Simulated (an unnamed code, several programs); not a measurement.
LaSb built on the zincblende prototype, relaxed with r2SCAN in the unnamed code (plane waves, PAW): the symmetry is F-43m (No. 216, cubic); conventional cell a = 7.274 Å, 48.11 Å³ an atom. La is surrounded by 4 Sb at 3.15 Å; Sb is surrounded by 4 La at 3.15 Å. The cell was then scaled with its shape and fractional coordinates held. All values are calculated for a non-magnetic cell, which may be hypothetical.

```tsv
V (Å³/atom)	E (meV/atom)
45.222	21.35
46.665	5.23
48.108	0.00
50.995	16.48
```

**Question.** Pass a cubic E = c₀ + c₁u + c₂u² + c₃u³, with u = V − 47.748 Å³, through these points.

**Answer.** c₀ = 0.36, c₁ = -1.848, c₂ = 2.356, c₃ = -0.0796 (meV and Å³).

**Question.** Where is the minimum, and what bulk modulus follows?

**Answer.** dE/du = 0 at u = +0.400, so V₀ = 48.15 Å³. B = V₀ d²E/dV² = 48.15 × (2c₂ + 6c₃u) = 48.15 × 4.521 = 218 meV/Å³, and 1 meV/Å³ is 0.16022 GPa: 35 GPa. A third-order Birch-Murnaghan fit to all five points gives 48.15 Å³ and 35 GPa.

**Question.** Predict the energy and the pressure at the withheld volume, 49.552 Å³.

**Answer.** With u = +1.804: E ≈ 4.23 meV and P = −dE/dV ≈ -0.94 GPa. The run gives 4.17 meV and, from its stress, -0.94 GPa.

Cost: 5 of the runs behind this (r2SCAN single point; inputs of 2 atoms) took 6.2 to 6.6 s of wall time each (median 6.5 s), on 2 threads of Arm Neoverse N1. Launch command: `dft run input.yaml --threads 2 --pin off --max-ram 2764MiB --backend cpu --events-out ev --progress --plain --runs-dir out`. The hosts were shared, so the times are rough. The unnamed code was a development build.
